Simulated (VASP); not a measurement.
# ZrSe2 in VASP: single point with PBE+D3(BJ)

Aim: the single point of ZrSe2 with PBE+D3(BJ).

Everything below comes from runs of VASP 6.6.1. Logs are shortened: lines on timing, memory, paths and dates and some standing lists are left out, and cuts for length are marked.

## (1) Starting point

The cell holds a slab with vacuum, 3 atoms: a = 3.814 Å, b = 3.814 Å, c = 26.560 Å, α = 90.00°, β = 90.00°, γ = 120.00°.

The cell was built by a generator and needn't be a form met in nature.

## (2) Single point, PBE+D3(BJ)

Input file INCAR:

```
PREC     = Accurate       # precision mode
ENCUT    = 520            # plane-wave cutoff, eV
EDIFF    = 1E-6           # SCF threshold, eV
ISMEAR   = 0              # smearing method
SIGMA    = 0.04           # smearing width, eV
LREAL    = False          # projectors in reciprocal space
LASPH    = True           # aspherical terms in the spheres
NELM     = 100            # most SCF steps
ALGO     = Normal         # electronic algorithm
ISIF     = 2              # what is computed and relaxed
LWAVE    = False          # write WAVECAR
LCHARG   = False          # write CHGCAR
LDIPOL   = True         
IDIPOL   = 3            
DIPOL    = 0.5 0.5 0.346
GGA      = PE             # functional
IVDW     = 12             # dispersion correction
NBANDS   = 19             # bands
```

Input file KPOINTS:

```
Automatic mesh
0
Gamma
  12 12 1
```

Input file POSCAR:

```
ZrSe2
1.0
    3.8141026579      0.0000000000      0.0000000000
   -1.9070513289      3.3031097944      0.0000000000
    0.0000000000      0.0000000000     26.5600000000
Se Zr
2 1
Direct
    0.3333333333      0.6666666667      0.2875313962
    0.6666666667      0.3333333333      0.4053610298
    0.0000000000      0.0000000000      0.3464893101
```

Potentials or basis: VASP PAW PBE potentials, release 64 (Se, Zr_sv).

On the command line:

```
$ cat potpaw_PBE.64/Se/POTCAR potpaw_PBE.64/Zr_sv/POTCAR > POTCAR
$ mpirun -np 1 vasp_std > vasp.out
```

OUTCAR:

```text
PREC = Accurate
   ENCUT = 520
   EDIFF = 1E-6
   ISMEAR = 0
   LREAL = False
   LASPH = True
   NELM = 100
   ISIF = 2
   GGA = PE
   IVDW = 12
 IVDW          = 12

 ion  position               nearest neighbor table
   1  0.333  0.667  0.288-   3 2.70   3 2.70   3 2.70
   2  0.667  0.333  0.405-   3 2.70   3 2.70   3 2.70
   3  0.000  0.000  0.346-   2 2.70   2 2.70   2 2.70   1 2.70   1 2.70   1 2.70

  LATTYP: Found a hexagonal cell.
 ALAT       =     3.8141026579
 C/A-ratio  =     6.9636300808

  Lattice vectors:

 A1 = (   3.8141026579,   0.0000000000,   0.0000000000)
 A2 = (  -1.9070513289,   3.3031097944,   0.0000000000)
 A3 = (   0.0000000000,   0.0000000000,  26.5600000000)

Analysis of symmetry for initial positions (statically):
=====================================================================
 Subroutine PRICEL returns:
 Original cell was already a primitive cell.

 Routine SETGRP: Setting up the symmetry group for a
 hexagonal supercell.

 Subroutine GETGRP returns: Found  6 space group operations
 (whereof  6 operations were pure point group operations)
 out of a pool of 24 trial point group operations.

The static configuration has the point symmetry C_3v.

Analysis of symmetry for dynamics (positions and initial velocities):
=====================================================================
 Subroutine PRICEL returns:
 Original cell was already a primitive cell.

 Routine SETGRP: Setting up the symmetry group for a
 hexagonal supercell.

 Subroutine GETGRP returns: Found  6 space group operations
 (whereof  6 operations were pure point group operations)
 out of a pool of 24 trial point group operations.

The dynamic configuration has the point symmetry C_3v.

 Subroutine INISYM returns: Found  6 space group operations
 (whereof  6 operations are pure point group operations),
 and found     1 'primitive' translations

----------------------------------------------------------------------------------------

                                     Primitive cell

  volume of cell :     334.6135

  direct lattice vectors                    reciprocal lattice vectors
     3.814102658  0.000000000  0.000000000     0.262184868  0.151372504  0.000000000
    -1.907051329  3.303109794  0.000000000     0.000000000  0.302745008  0.000000000
     0.000000000  0.000000000 26.560000000     0.000000000  0.000000000  0.037650602

  length of vectors
     3.814102658  3.814102658 26.560000000     0.302745008  0.302745008  0.037650602

  position of ions in fractional coordinates (direct lattice)
     0.333333333  0.666666667  0.287531396
     0.666666667  0.333333333  0.405361030
     0.000000000  0.000000000  0.346489310

  ion indices of the primitive-cell ions
   primitive index   ion index
                 1           1
                 2           2
                 3           3

----------------------------------------------------------------------------------------

 KPOINTS: Automatic mesh

Automatic generation of k-mesh.
 Grid dimensions read from file:
 generate k-points for:   12   12    1

 Generating k-lattice:

  Cartesian coordinates                     Fractional coordinates (reciprocal lattice)
     0.021848739  0.012614375  0.000000000     0.083333333 -0.000000000  0.000000000
     0.000000000  0.025228751  0.000000000     0.000000000  0.083333333  0.000000000
     0.000000000  0.000000000  0.037650602     0.000000000  0.000000000  1.000000000

  Length of vectors
     0.025228751  0.025228751  0.037650602

  Shift w.r.t. Gamma in fractional coordinates (k-lattice)
     0.000000000  0.000000000  0.000000000

 Subroutine IBZKPT returns following result:
 ===========================================

 Found     19 irreducible k-points:

 Following reciprocal coordinates:
            Coordinates               Weight
  0.000000  0.000000  0.000000      1.000000
  0.083333  0.000000  0.000000      6.000000
  0.166667 -0.000000  0.000000      6.000000
  0.250000 -0.000000  0.000000      6.000000
  0.333333 -0.000000  0.000000      6.000000
  0.416667 -0.000000  0.000000      6.000000
[... 11 lines left out ...]
  0.333333  0.250000  0.000000     12.000000
  0.333333  0.333333  0.000000      2.000000
   k-points           NKPTS =     19   k-points in BZ     NKDIM =     19   number of bands    NBANDS=     19
   number of dos      NEDOS =    301   number of ions     NIONS =      3
   total plane-waves  NPLWV = 156800
   dimension x,y,z NGX =    28 NGY =   28 NGZ =  200
   dimension x,y,z NGXF=    56 NGYF=   56 NGZF=  400
   ions per type =               2   1
   NGX,Y,Z   is equivalent  to a cutoff of  12.20, 12.20, 12.52 a.u.
   NGXF,Y,Z  is equivalent  to a cutoff of  24.41, 24.41, 25.04 a.u.
 SYSTEM =  unknown system
   PREC   = accura    normal or accurate (medium, high low for compatibility)
   ISTART =      0    job   : 0-new  1-cont  2-samecut
   ICHARG =      2    charge: 1-file 2-atom 10-const
   ISPIN  =      1    spin polarized calculation?
   LNONCOLLINEAR =      F non collinear calculations
   LSORBIT =      F    spin-orbit coupling
   LASPH  =      T    aspherical Exc in radial PAW
   ENCUT  =  520.0 eV  38.22 Ry    6.18 a.u.   7.09  7.09 49.38*2*pi/ulx,y,z
   NELM   =    100;   NELMIN=  2; NELMDL= -5     # of ELM steps
   EDIFF  = 0.1E-05   stopping-criterion for ELM
[... 8 lines left out ...]
   TEBEG  =    0.0;   TEEND  =   0.0 temperature during run
   PSTRESS=    0.0 pullay stress
   NELECT =      24.0000    total number of electrons
   NUPDOWN=      -1.0000    fix difference up-down
   EMIN   =  10.00;   EMAX   =-10.00  energy-range for DOS
   EFERMI =   0.00;   METHOD = LEGACY
   ISMEAR =     0;   SIGMA  =   0.04  broadening in eV -4-tet -1-fermi 0-gaus
   EFERMI_NEDOS =   21; number of points for ismear=-14 and -15
   IALGO  =     38    algorithm
   IMIX   =      4    mixing-type and parameters
     AMIX     =   0.40;   BMIX     =  1.00
     AMIX_MAG =   1.60;   BMIX_MAG =  1.00
  volume/ion in A,a.u.               =     111.54       752.69
  Fermi-wavevector in a.u.,A,eV,Ry     =   0.680191  1.285374  6.294865  0.462660
  Thomas-Fermi vector in A             =   1.758609
   LORBIT       =      0    0 simple, 1 ext, 2 COOP (PROOUT), +10 PAW based schemes
   GGA     = PE    functional components
   LHFCALC =     F    Hartree Fock is set to
   AEXX    =    0.0000 exact exchange contribution
   IVDW    =    12    specifies the selected vdW correction
   LEPSILON=     F    determine dielectric tensor
   LRPA    =     F    only Hartree local field effects (RPA)
 non-spin polarized calculation
 Gauss-broadening in eV      SIGMA  =   0.04
  energy-cutoff  :      520.00
  volume of cell :      334.61
 maximum number of plane-waves:      9057
   NGX = 15   NGY = 15   NGZ = 99

 number of electron      24.0000000 magnetization

 dipolmoment           0.000000      0.000000     -0.000379 electrons x Angstroem

 Free energy of the ion-electron system (eV)
  ---------------------------------------------------
  ext. energy  EPLUGINS =         0.00000000
  ---------------------------------------------------
  free energy    TOTEN  =       -19.59254330 eV

  energy without entropy =      -19.59254330  energy(sigma->0) =      -19.59254330

 E-fermi :  -3.1277     XC(G=0):  -2.5743

 val. band max:       -3.3996027947   @ k =   0.0000   0.0000   0.0000
 cond. band min:      -2.8230040865   @ k =   0.5000  -0.0000   0.0000
 fundamental gap:      0.5765987082
 Fermi energy:        -3.1276756235

 k-point     1 :       0.0000    0.0000    0.0000
  band No.  band energies     occupation
      1     -52.8383      2.00000
      2     -30.8729      2.00000
      3     -30.7686      2.00000
      4     -30.7686      2.00000
      5     -16.2664      2.00000
      6     -15.3706      2.00000
[... 11 lines left out ...]
     18       1.1606      0.00000
     19       1.9067      0.00000

 k-point     2 :       0.0833    0.0000    0.0000
  band No.  band energies     occupation
      1     -52.8376      2.00000
      2     -30.8702      2.00000
      3     -30.7803      2.00000
      4     -30.7711      2.00000
      5     -16.2070      2.00000
      6     -15.3699      2.00000
[... 11 lines left out ...]
     18       1.4030      0.00000
     19       2.0343      0.00000

 k-point     3 :       0.1667   -0.0000    0.0000
  band No.  band energies     occupation
      1     -52.8356      2.00000
      2     -30.8630      2.00000
      3     -30.8119      2.00000
      4     -30.7779      2.00000
      5     -16.0410      2.00000
      6     -15.3671      2.00000
[... 11 lines left out ...]
     18       1.9639      0.00000
     19       2.3653      0.00000

 k-point     4 :       0.2500   -0.0000    0.0000
  band No.  band energies     occupation
      1     -52.8328      2.00000
      2     -30.8580      2.00000
      3     -30.8496      2.00000
      4     -30.7873      2.00000
      5     -15.8083      2.00000
      6     -15.3564      2.00000
[... 11 lines left out ...]
     18       2.5110      0.00000
     19       2.8303      0.00000

 k-point     5 :       0.3333   -0.0000    0.0000
  band No.  band energies     occupation
      1     -52.8300      2.00000
      2     -30.8978      2.00000
      3     -30.8421      2.00000
      4     -30.7966      2.00000
      5     -15.5917      2.00000
      6     -15.3112      2.00000
[... 11 lines left out ...]
     18       2.5775      0.00000
     19       3.3790      0.00000
[... 224 lines left out ...]
      2     -30.9244      2.00000
      3     -30.8332      2.00000
      4     -30.8300      2.00000
      5     -15.3885      2.00000
      6     -15.1673      2.00000
[... 11 lines left out ...]
     18       3.1274      0.00000
     19       3.3694      0.00000

 k-point    17 :       0.2500    0.2500    0.0000
  band No.  band energies     occupation
      1     -52.8272      2.00000
      2     -30.9061      2.00000
      3     -30.8414      2.00000
      4     -30.8307      2.00000
      5     -15.3175      2.00000
      6     -15.3102      2.00000
[... 11 lines left out ...]
     18       3.7203      0.00000
     19       3.8016      0.00000

 k-point    18 :       0.3333    0.2500    0.0000
  band No.  band energies     occupation
      1     -52.8262      2.00000
      2     -30.9073      2.00000
      3     -30.8574      2.00000
      4     -30.8287      2.00000
      5     -15.3068      2.00000
      6     -15.2144      2.00000
[... 11 lines left out ...]
     18       3.8015      0.00000
     19       3.9451      0.00000

 k-point    19 :       0.3333    0.3333    0.0000
  band No.  band energies     occupation
      1     -52.8259      2.00000
      2     -30.8858      2.00000
      3     -30.8857      2.00000
      4     -30.8276      2.00000
      5     -15.2449      2.00000
      6     -15.2382      2.00000
[... 11 lines left out ...]
     18       3.9903      0.00000
     19       4.4898      0.00000

------------------------ aborting loop because EDIFF is reached ----------------------------------------

 vacuum level on the upper side and lower side of the slab       (xc-potential included)        -0.010        -0.004

 Edisp (eV)   -0.79672

 E8    (eV) :    -0.3824

  FORCE on cell =-STRESS in cart. coord.  units (eV):
  Direction    XX          YY          ZZ          XY          YZ          ZX
  --------------------------------------------------------------------------------------
  -------------------------------------------------------------------------------------
  Total      -0.86731    -0.86731     0.10695    -0.00000     0.00000    -0.00000
  in kB      -4.15282    -4.15282     0.51208    -0.00000     0.00000    -0.00000
  external pressure =       -2.60 kB  Pullay stress =        0.00 kB

 VOLUME and BASIS-vectors are now :
 -----------------------------------------------------------------------------
  energy-cutoff  :      520.00
  volume of cell :      334.61
      direct lattice vectors                 reciprocal lattice vectors
     3.814102658  0.000000000  0.000000000     0.262184868  0.151372504  0.000000000
    -1.907051329  3.303109794  0.000000000     0.000000000  0.302745008  0.000000000
     0.000000000  0.000000000 26.560000000     0.000000000  0.000000000  0.037650602

 POSITION                                       TOTAL-FORCE (eV/Angst)
 -----------------------------------------------------------------------------------
     -0.00000      2.20207      7.63683        -0.000000      0.000000     -0.030948
      1.90705      1.10104     10.76639         0.000000     -0.000000      0.045966
      0.00000      0.00000      9.20276         0.000000     -0.000000     -0.015017
 -----------------------------------------------------------------------------------
    total drift:                                0.000000     -0.000000      0.000140

  FREE ENERGIE OF THE ION-ELECTRON SYSTEM (eV)
  ---------------------------------------------------
  free  energy   TOTEN  =       -20.3892657810 eV

  energy  without entropy=      -20.3892657810  energy(sigma->0) =      -20.38926578

 vacuum level on the upper side and lower side of the slab         2.252         2.258
```

It took 1.9 min on 1 thread of Intel Xeon Platinum 8488C (Sapphire Rapids), shared host; peak memory 0.45 GiB.

What came out:

```
Free energy                : -20.3893 eV
Largest force              : 0.046 eV/Å
Band gap on the k mesh     : 0.58 eV, indirect (least direct gap 1.14 eV)
Dispersion energy per atom : -0.266 eV
```

Forces in eV/Å, atoms in the order of the input:
```
Se   0.000  0.000 -0.031
Se   0.000  0.000  0.046
Zr   0.000  0.000 -0.015
```

Levels at points of the mesh, in eV from the valence-band top:
```tsv
k point	band 10	band 11	band 12	band 13	band 14	band 15
(0.00, 0.00, 0.00)	-1.04	0.00	0.00	1.14	1.14	1.79
(0.50, 0.00, 0.00)	-2.41	-1.42	-1.05	0.58	2.58	2.91
```
